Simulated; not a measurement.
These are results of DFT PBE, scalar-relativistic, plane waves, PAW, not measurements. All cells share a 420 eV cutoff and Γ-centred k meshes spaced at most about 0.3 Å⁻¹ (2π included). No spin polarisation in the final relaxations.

These are static total energies at zero pressure.

Two forms of Sn3Se2S were relaxed alike.

A.

```
Sn Se S
1.0
    -2.12070    2.12070    8.98490
     2.12070   -2.12070    8.98490
     2.12070    2.12070   -8.98490
Sn Se S
3 2 1
Direct
  0.00000 0.00000 0.00000
  0.33748 0.33748 0.00000
  0.66252 0.66252 0.00000
  0.83320 0.83320 0.00000
  0.16680 0.16680 0.00000
  0.50000 0.50000 0.00000
```

B.

```
Sn Se S
1.0
     2.11628   -5.99169    0.00000
     2.11628    5.99169    0.00000
     0.00000    0.00000   12.72812
Sn Se S
6 4 2
Direct
  0.36787 0.63213 0.40897
  0.37572 0.62428 0.75000
  0.36787 0.63213 0.09103
  0.63213 0.36787 0.59103
  0.63213 0.36787 0.90897
  0.62428 0.37572 0.25000
  0.13956 0.86044 0.41943
  0.13956 0.86044 0.08057
  0.86044 0.13956 0.58057
  0.86044 0.13956 0.91943
  0.15878 0.84122 0.75000
  0.84122 0.15878 0.25000
```

Task: Which is lower in energy, and by how much?

Result: B is lower, by 10 meV/atom. A has Se and S ordered on rock salt sites, space group I4/mmm (No. 139), 26.9 Å³/atom and a gap of 0.14 eV on its mesh; B has space group Cmcm (No. 63), 26.9 Å³/atom and a gap of 0.26 eV. Counting S or Se atoms around Sn (for each partner element, those within 1.25 times its shortest distance or 1.15 times the sum of covalent radii, where it is the nearest in units of that sum or under 1.3), A has Sn 6 and B has Sn 5. In A, around Sn on a site of symmetry 4/mmm lie 2 Se at 3.00 Å and 4 S at 3.00 Å; Se has 6 Sn at 3.00–3.07 Å; S is surrounded by 6 Sn at 2.92–3.00 Å; 1 more site not described. In B, Sn on a site of symmetry m is surrounded by 1 Se at 2.74 Å, 2 S at 2.95 Å and 2 Se at 3.04 Å; around Se lie 1 Sn at 2.74 Å and 4 Sn at 3.03–3.04 Å; around S lie 1 Sn at 2.60 Å and 4 Sn at 2.95 Å; 1 more site not described. Both come from invented guesses.

No dispersion correction is applied, so the spacing and binding between layers, chains or molecules are poorly described (Cmcm), and this can change margins and order among such cells. Kohn–Sham gaps at this level usually fall short of measured ones. Cells relaxed within their symmetry can be saddle points.

Of two of the runs behind this (PBE cell relaxation; inputs of 6 to 12 atoms), the shorter took 5.6 min of wall time and the longer 12 min, on one thread of Arm Neoverse V2. Launch command: `dft run input.yaml --threads 1 --pin off --max-ram 2560MiB --backend cpu --events-out ev --progress --plain --runs-dir out`. The hosts were shared, and the program was a development build.
